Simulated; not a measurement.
# Mo2C: the effect of functional

The system is Mo2C, a sheet with vacuum.

```
CELL_PARAMETERS angstrom
2.99508 0.00000 0.00000
-1.49754 2.59381 0.00000
0.00000 0.00000 28.28305
ATOMIC_POSITIONS crystal
Mo 0.33333 0.66667 0.25937
Mo 0.66667 0.33333 0.34170
C 0.00000 0.00000 0.30053
```

The cell was built by a generator and needn't be a form met in nature.

Alike in all runs:

```yaml
Program: an electronic-structure code
Task: single point
Potentials_or_basis: all-electron LAPW, scalar-relativistic
Cutoff: 311 eV (chosen from the basis error)
Basis_error_allowed: 0.002 eV/atom
k_mesh: 10 × 10 × 1
Occupations: fermi-dirac, width 0.05 eV
Spin: no spin polarisation
```

```csv
functional,largest force (eV/Å),work function (eV)
PBE,?,?
LDA,0.71,5.14
PBEsol,0.43,4.94
```

Question: What does the run with functional PBE give?

Answer: Largest force 0.06 eV/Å; work function 4.83 eV.

Timing: 3 timed runs behind this (inputs of 3 atoms) took 15 to 19 s of wall time each, on 4 threads of Intel Xeon at 2.7 GHz. The hosts were shared, so the times are rough. The program was a development build.
